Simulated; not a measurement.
Input

```yaml
crystal:
  lattice:
    - [-1.6228581918, 1.6228581918, 1.6228581918]
    - [1.6228581918, -1.6228581918, 1.6228581918]
    - [1.6228581918, 1.6228581918, -1.6228581918]
  atoms:
    - { symbol: As, position: [0.0, 0.0, 0.0] }
hamiltonian:
  xc: rpbe
  pseudopotentials:
    kind: paw
    paw:
      As: "pseudopotentials/As.paw"
basis:
  ecutwfc: 420
  fft_grid_basis: typed
kpoints:
  mp_grid: { grid: [15, 15, 15], shift: [0, 0, 0] }
magnetization:
  spin_polarized: false
scf:
  occupations: { method: fermi_dirac, width: 0.1 }
  lower_state_search: "off"
output:
  stress: true
```

Output

```
Engine: dft, x86_64-unknown-linux-gnu
Pseudopotentials: kind: paw
Pseudopotential: As, paw, valence charge 15, recommended cutoff 420 eV (normal) 
Functional definition: RPBE
  parameter kappa = 0.804
  parameter beta = 0.06672455060314922
  exchange = rpbe_x(kappa = kappa, mu = beta*pi^2/3)
  correlation = pbe_c(beta = beta)
Crystal: 1 atoms, lattice volume = 17.096 Å³
Basis set: ecut = 420 eV, 321 PW (Γ)
Bands: 12, of which v1, the nominal top of the filled ones, is band 8 counted from 1 (7 counted from 0)
Symmetry: 48 space group operations
Space group: Im-3m (ITA 229), of the structure as read, at distance tolerance 2.6e-5 Å
k-points: 120 of 3375
Non-local potential: As, projectors of the file, l = 0: 2, l = 1: 2, l = 2: 3, l = 3: 1
PAW form: soft (Blöchl's): semilocal exchange-correlation on the pseudo side does not see the compensation charge
PAW frozen core: As, regenerated for the run's functional, and the local potential with it (the file was generated under x = pbe(κ = 0.804, μ = 0.2195149727645171), c = pbe(β = 0.06672455060314922))
PAW one-centre angular grid: As, 590 points (default); XC on 64 Gauss nodes
Initial density: superposition of atomic densities (neutral atoms: chi_scale 0, normalization atom), corrected by the library's trained network
Initial wavefunctions: pseudopotential atomic-orbital guess
Functional: x = rpbe, c = pbe(β = 0.06672455060314922)
SCF iter   1: F=—  HF=-4861.428420 eV  |F-HF|=—  |Δ(HF+E_count)|=         —  Δρ=2.11e-3  dr2=2.82e-4  ethr=1.77e-3  ⟨swp⟩=5.0  Hψ=8359  notcnv=0
SCF iter   2: F=—  HF=-4861.428360 eV  |F-HF|=—  |Δ(HF+E_count)|=   5.99e-5  Δρ=1.11e-3  dr2=1.05e-4  ethr=1.88e-6  ⟨swp⟩=2.0  Hψ=3247  notcnv=0
SCF iter   3: F=—  HF=-4861.428402 eV  |F-HF|=—  |Δ(HF+E_count)|=   4.25e-5  Δρ=3.33e-4  dr2=6.40e-6  ethr=7.02e-7  ⟨swp⟩=2.1  Hψ=1692  notcnv=0
SCF iter   4: F=—  HF=-4861.428410 eV  |F-HF|=—  |Δ(HF+E_count)|=   7.57e-6  Δρ=4.62e-5  dr2=2.06e-7  ethr=4.27e-8  ⟨swp⟩=2.1  Hψ=2223  notcnv=0
iter 5 did not close the SCF: its close was put off for the readings that it lacked (scf_convergence_deferred on its scf_iter line)
SCF iter   5: F=-4861.428410 eV  HF=-4861.428410 eV  |F-HF|=3.03e-8  |Δ(HF+E_count)|=   2.12e-7  Δρ=1.04e-5  dr2=1.96e-8  ethr=1.38e-9  ⟨swp⟩=2.0  Hψ=2308  notcnv=0
SCF iter   6: F=-4861.428410 eV  HF=-4861.428410 eV  |F-HF|=1.16e-9  |Δ(HF+E_count)|=   1.59e-8  Δρ=1.89e-6  dr2=6.48e-10  ethr=1.31e-10  ⟨swp⟩=1.5  Hψ=4381  notcnv=0
SCF 1 converged in 6 iterations: F = -4861.428410 eV  dr2 = 6.48e-10
SCF converged after 6 iterations
Free energy (F): -4861.428410 eV
Harris-Foulkes:  -4861.428410 eV  (|F-HF|=1.16e-9)
Internal energy: -4861.411796 eV  (E = F + TS)
E sigma→0 (E₀):  -4861.420103 eV
Entropy (-TS):   -0.016614 eV (-16.614 meV/atom)
Fermi energy:    14.500184 eV
--- Per-component energies (eV) ---
  E_band       = -177.155830
  E_kinetic    = 103.562629
  E_local      = -1348.992746  (includes V_loc(G=0)·N_el)
  E_nonlocal   = -672.309328
  E_hartree    = 792.657697
  E_xc         = -80.061614
  E_vxc        = -80.233343  (∫ρ·V_xc dr)
  E_paw        = -1839.667005  (= ΣΔE_a)
  E_vpaw       = 235.500386  (= ΣTr[D̂ρ^β])
  E_aug_tail   = 0.000006  (compensation charges beyond the density's cutoff)
  E_ewald      = -1816.367281
  E_core_change = -0.234155  (= ΣΔE_core)
  E_smearing   = -0.016614  (= −TS)
  E_closure    = 0.000000  (closes the sum)
  Σ components = -4861.428410   (vs F -4861.428410, Δ=0.00e0)
--- Stress (GPa, compression-positive) ---
       12.761928      -0.000000      -0.000000
       -0.000000      12.761928       0.000000
        0.000000      -0.000000      12.761928
  P = ⅓ Tr σ = 12.7619 GPa (127.619 kbar)
```

Run time: the RPBE equation of state behind this needed 0.67 s (wall time) on 2 threads of Intel Xeon Platinum 8488C (Sapphire Rapids). The host was shared, so the time is rough. The program was a development build.
